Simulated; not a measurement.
Al₃InN₄ as one 8-atom ordering (P3m1) on the wurtzite lattice at its r2SCAN geometry, run in a plane-wave code at 3 levels of theory. Values at 0 K without nuclear motion; no magnetic order is allowed, and the phase may be a hypothetical one.

The PBE+SOC input:
```yaml
crystal:
  lattice:
    - [3.2034589193, 0.0, 0.0]
    - [-1.6017294596, 2.7742768041, 0.0]
    - [0.0, 0.0, 10.4657026987]
  atoms:
    - { symbol: Al, position: [0.3333333333, 0.6666666667, 0.0145849037] }
    - { symbol: Al, position: [0.3333333333, 0.6666666667, 0.4848293767] }
    - { symbol: Al, position: [0.6666666667, 0.3333333333, 0.249979703] }
    - { symbol: In, position: [0.6666666667, 0.3333333333, 0.7514387609] }
    - { symbol: "N", position: [0.3333333333, 0.6666666667, 0.1949148135] }
    - { symbol: "N", position: [0.3333333333, 0.6666666667, 0.6632703305] }
    - { symbol: "N", position: [0.6666666667, 0.3333333333, 0.4301368559] }
    - { symbol: "N", position: [0.6666666667, 0.3333333333, 0.9608452558] }
kpoints:
  mp_grid: { grid: [12, 12, 4] }
  band_path:
    path:
      - [0.0, 0.0, 0.0]
      - [0.5, 0.0, 0.0]
      - [0.3333333333, 0.3333333333, 0.0]
      - [0.0, 0.0, 0.5]
      - [0.5, 0.0, 0.5]
      - [0.3333333333, 0.3333333333, 0.5]
    npoints: 1
hamiltonian:
  xc: pbe
scf:
  occupations: { method: fixed }
  n_extra_bands: 12
magnetization:
  noncollinear: true
  spin_orbit: true
output:
  forces: true
  stress: true
  eigenvalues: true
  write_density: true
  write_potential: true
  elf: true
  volumetric_format: npy
```

Main results, then, where recorded, the levels near the gap in eV from the Fermi energy (columns number the bands from 0), one row a point of the path (Γ, M, K, A, L, H):
```
Crystal: 8 atoms, lattice volume = 93.012 Å³
Symmetry: 6 space group operations + 6 with time reversal
Magnetic group: BNS 156.50 (UNI 1280)
```
```
Basis set: ecut = 420 eV, 1823 PW (Γ)
k-points: 69 of 576 (time reversal used)
SCF converged after 10 iterations
Free energy (F): -8755.531451 eV
Fermi energy:    8.792386 eV
--- Forces (eV/Å), atoms counted from 1 ---
  atom   1  Al      0.00000      0.00000    -0.06391
  atom   2  Al      0.00000      0.00000    -0.07574
  atom   3  Al      0.00000      0.00000    -0.05733
  atom   4  In      0.00000      0.00000      0.15929
  atom   5  N       0.00000      0.00000      0.06053
  atom   6  N       0.00000      0.00000    -0.10193
  atom   7  N       0.00000      0.00000      0.05375
  atom   8  N       0.00000      0.00000      0.02535
--- Stress (GPa, compression-positive) ---
        4.319495       0.000000       0.000000
        0.000000       4.319495       0.000000
        0.000000       0.000000       4.409082
  P = ⅓ Tr σ = 4.3494 GPa (43.494 kbar)
```
```tsv
band_36	band_37	band_38	band_39	band_40	band_41	band_42	band_43	band_44	band_45	band_46	band_47
-0.931	-0.931	-0.013	-0.013	0.000	0.000	1.447	1.447	4.303	4.303	4.513	4.513
-2.043	-2.043	-2.020	-2.020	-1.085	-1.085	3.491	3.491	3.805	3.805	4.763	4.763
-2.933	-2.857	-1.870	-1.857	-1.570	-1.567	3.950	4.028	5.358	5.386	5.443	5.496
-1.256	-1.256	-0.015	-0.015	-0.002	-0.002	2.020	2.020	3.582	3.582	4.874	4.874
-1.968	-1.968	-1.865	-1.865	-1.144	-1.144	3.325	3.325	3.651	3.651	4.612	4.612
-2.382	-2.373	-2.223	-2.211	-2.200	-2.197	4.386	4.490	5.131	5.134	5.552	5.600
```

With PBE+SOC the gap is 1.45 eV and direct, at Γ.

HSE06. Against the first input these blocks differ (the band path and keys that only write files left aside):
```yaml
kpoints:
  mp_grid: { grid: [6, 6, 2] }
hamiltonian:
  xc: hse06
scf:
  occupations: { method: fixed }
  n_extra_bands: 6
```
(magnetization left out)

```
Basis set: ecut = 420 eV, 1823 PW (Γ)
k-points: 14 of 72 (time reversal used)
Exchange kernel: α = 0.2500, screened, ω = 0.2079 Å⁻¹, Wigner–Seitz truncation, v(0) = 1044.3257 eV·Å³, q-mesh 6×6×2
hybrid outer 1: dexx = +1.696e-2 eV, tail = 2.26e-5 eV
hybrid outer 2: dexx = +2.840e-7 eV, tail = 2.11e-8 eV, Δε = 1.95e-3 eV, ΔF = 6.64e-3 eV/Å
hybrid SCF converged: 2 outer / 12 inner (+4 warm-up)
Free energy (F): -8758.771203 eV
Fermi energy:    7.971948 eV
--- Forces (eV/Å), atoms counted from 1 ---
  atom   1  Al      0.00000      0.00000      0.05804
  atom   2  Al      0.00000      0.00000    -0.02453
  atom   3  Al      0.00000      0.00000      0.00243
  atom   4  In      0.00000      0.00000    -0.13919
  atom   5  N       0.00000      0.00000    -0.00379
  atom   6  N       0.00000      0.00000      0.23514
  atom   7  N       0.00000      0.00000    -0.00440
  atom   8  N       0.00000      0.00000    -0.12370
--- Stress (GPa, compression-positive) ---
       -0.712224       0.000000       0.000000
        0.000000      -0.712224       0.000000
        0.000000       0.000000      -1.389183
  P = ⅓ Tr σ = -0.9379 GPa (-9.379 kbar)
```
```tsv
band_18	band_19	band_20	band_21	band_22	band_23
-0.957	0.000	0.000	2.597	5.655	5.852
-2.176	-2.165	-1.172	4.710	4.969	6.048
-3.131	-1.998	-1.662	5.123	6.734	6.832
-1.328	-0.003	-0.003	3.141	4.866	6.232
-2.092	-2.001	-1.236	4.533	4.818	5.878
-2.486	-2.379	-2.352	5.588	6.385	6.919
```

With HSE06 the gap is 2.60 eV and direct, at Γ. With the atoms held, the mean pressure is -0.9 GPa (compression positive). The stress of a hybrid is loosely converged here.

Question: In the first input these blocks are replaced (the band path and keys that only write files left aside):
```yaml
kpoints:
  mp_grid: { grid: [6, 6, 2] }
hamiltonian:
  xc: pbe0
scf:
  occupations: { method: fixed }
  n_extra_bands: 6
```
(magnetization left out)
What comes out?

Answer:
```
Basis set: ecut = 420 eV, 1823 PW (Γ)
k-points: 14 of 72 (time reversal used)
hybrid outer 1: dexx = +2.375e-2 eV, tail = 3.71e-5 eV
hybrid outer 2: dexx = +8.878e-7 eV, tail = 1.49e-8 eV, Δε = 1.58e-3 eV, ΔF = 9.85e-3 eV/Å
hybrid SCF converged: 2 outer / 12 inner (+4 warm-up)
Free energy (F): -8758.841228 eV
Fermi energy:    7.591758 eV
--- Forces (eV/Å), atoms counted from 1 ---
  atom   1  Al      0.00000      0.00000      0.06240
  atom   2  Al      0.00000      0.00000    -0.02062
  atom   3  Al      0.00000      0.00000      0.00764
  atom   4  In      0.00000      0.00000    -0.14183
  atom   5  N       0.00000      0.00000    -0.00927
  atom   6  N       0.00000      0.00000      0.23919
  atom   7  N       0.00000      0.00000    -0.00710
  atom   8  N       0.00000      0.00000    -0.13047
--- Stress (GPa, compression-positive) ---
       -0.781448       0.000000       0.000000
        0.000000      -0.781448       0.000000
        0.000000       0.000000      -1.485487
  P = ⅓ Tr σ = -1.0161 GPa (-10.161 kbar)
```
```tsv
band_18	band_19	band_20	band_21	band_22	band_23
-0.951	0.000	0.000	3.308	6.400	6.598
-2.187	-2.173	-1.178	5.450	5.705	6.794
-3.153	-2.007	-1.666	5.853	7.486	7.587
-1.331	-0.003	-0.003	3.866	5.595	6.979
-2.101	-2.009	-1.243	5.269	5.553	6.624
-2.497	-2.393	-2.367	6.324	7.131	7.674
```
PBE0 gives a direct gap of 3.31 eV at Γ. With the atoms held, the mean pressure is -1.0 GPa (compression positive). The stress of a hybrid is loosely converged here.

Small level splittings and stresses of the hybrids carry the error of their coarser meshes.

Totals of different functionals, or with and without spin-orbit coupling, can't be compared.

Only the levels marked +SOC include spin-orbit coupling.

The meshes of the hybrids are coarse, so their gaps aren't converged to the digits shown.

Time and hardware: 6 timed runs behind this (inputs of 8 atoms) took 6 to 54 s of wall time each (median 26 s), on 4 threads of AMD EPYC 7B13 (Zen 3). Among them: PBE band structure, 6 s; PBE relaxation, 20 s; r2SCAN relaxation, 22 s; PBE0 single point, 50 s; HSE06 single point, 54 s. Launch command: `dft run input.yaml --threads 4 --pin off --max-ram 6451MiB --backend cpu --events-out ev --progress --plain --runs-dir out`. Each time covers all that its run computed. The hosts were shared, so the times are rough. The program was a development build.
